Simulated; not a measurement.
Crystal: HPbNO4.

```
H Pb N O
1.0
     4.19923    0.11117    0.16817
     1.91600    3.89132    0.12568
     1.76085    1.25259    6.37266
H Pb N O
1 1 1 4
Direct
  0.89145 0.68202 0.62796
  0.14426 0.92872 0.88352
  0.25670 0.28861 0.30171
  0.83108 0.65056 0.78405
  0.38694 0.22380 0.11295
  0.31104 0.03576 0.45856
  0.07726 0.60633 0.32275
```

The cell was built by a generator and needn't be a form met in nature.

Program: an electronic-structure code. Alike in all runs: task band structure; potentials or basis all-electron LAPW, scalar-relativistic; no spin polarisation; cell as given; k mesh 5 × 5 × 4; smearing fermi-dirac 0.05 eV; basis error allowed 0.002 eV/atom.

Order these runs on this cell by their pressure, lowest first.
A. level LDA; cutoff (eV) 734
B. level r2SCAN; cutoff (eV) 732
C. level RPBE; cutoff (eV) 730

A (-5.9 GPa), B (-3.4 GPa), C (2.5 GPa).

Not every run made on this cell is shown here.

Time and hardware: 3 timed runs behind this (inputs of 7 atoms) took 50 s to 2.4 min of wall time each, on 8 threads of various Intel Xeon processors. The hosts were shared, and the program was a development build.
